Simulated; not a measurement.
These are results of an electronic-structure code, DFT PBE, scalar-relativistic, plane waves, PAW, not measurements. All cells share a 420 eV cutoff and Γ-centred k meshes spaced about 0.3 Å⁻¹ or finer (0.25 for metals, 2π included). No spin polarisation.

This relaxed YTl₄P cell comes from a structure search over trial cells.

```yaml
crystal:
  lattice:
    - [5.78344, 0.00000, 0.00000]
    - [-2.89172, 5.00860, 0.00000]
    - [0.00000, 0.00000, 5.95482]
  atoms:
    - { symbol: Y, position: [0.00000, 0.00000, 0.50000] }
    - { symbol: Tl, position: [0.33333, 0.66667, 0.50000] }
    - { symbol: Tl, position: [0.66667, 0.33333, 0.50000] }
    - { symbol: Tl, position: [0.33333, 0.66667, 0.00000] }
    - { symbol: Tl, position: [0.66667, 0.33333, 0.00000] }
    - { symbol: P, position: [0.00000, 0.00000, 0.00000] }
```

Wave vectors count in units of this cell's reciprocal vectors.

**Question.** Does it survive phonon and random-displacement tests?

**Answer.** No. The phonons at Γ go imaginary, to 28i cm⁻¹ at q = (0.00, 0.00, 0.00). (Phonon run: 6×6×6 k mesh, Gaussian smearing of 0.10 eV.) With atoms moved at random and symmetry off, it falls by 180 meV/atom into P1 (No. 1). Conventional cell: a = 5.469 Å, b = 6.214 Å, c = 6.232 Å, α = 71.4°, β = 65.0°, γ = 65.1°. Y has 2 P at 2.73–2.74 Å and 8 Tl at 3.25–3.39 Å; around Tl on its first site lie 1 P at 3.02 Å, 2 Y at 3.30–3.36 Å, 5 Tl at 3.40–3.50 Å, 1 P at 3.69 Å, 4 Tl at 3.81–4.11 Å and 1 Tl at 4.34 Å; Tl on its second site is surrounded by 1 P at 3.21 Å, 2 Y at 3.29–3.39 Å, 5 Tl at 3.39–3.56 Å, 1 P at 3.50 Å and 4 Tl at 3.81–4.11 Å; around P lie 2 Y at 2.73–2.74 Å, 4 Tl at 3.02–3.21 Å and 4 Tl at 3.44–3.69 Å; 2 more sites not described.

```cif
data_structure
_symmetry_space_group_name_H-M 'P 1'
_symmetry_Int_Tables_number 1
_cell_length_a 5.4693
_cell_length_b 6.2136
_cell_length_c 6.2323
_cell_angle_alpha 71.372
_cell_angle_beta 64.986
_cell_angle_gamma 65.082
_cell_volume 171.48
loop_
_atom_site_label
_atom_site_type_symbol
_atom_site_fract_x
_atom_site_fract_y
_atom_site_fract_z
_atom_site_occupancy
Y1 Y 0.46793 0.99074 0.00679 1
Tl1 Tl 0.61933 0.49512 0.80142 1
Tl2 Tl 0.43407 0.20175 0.46128 1
Tl3 Tl 0.07842 0.81291 0.54497 1
Tl4 Tl 0.93778 0.49614 0.18273 1
P1 P 0.96247 0.00335 0.00281 1
```

Spin–orbit coupling, which can matter for Tl, is left out. Phonons of metals hang on the k mesh and the smearing.

Wall-clock times, where recorded: PBE phonon run, 2.3 min on 3 threads; PBE cell relaxation (2 runs, 6 atoms), 78 s to 4.6 min each on 1 to 4 threads. They ran on Intel Xeon at 2.7 GHz. Launch command of the longest: `dft run input.yaml --threads 4 --pin off --max-ram 10240MiB --backend cpu --events-out ev --progress --plain --runs-dir out`. Each time covers all that its run computed. The hosts were shared, so the times are rough. The program was a development build.
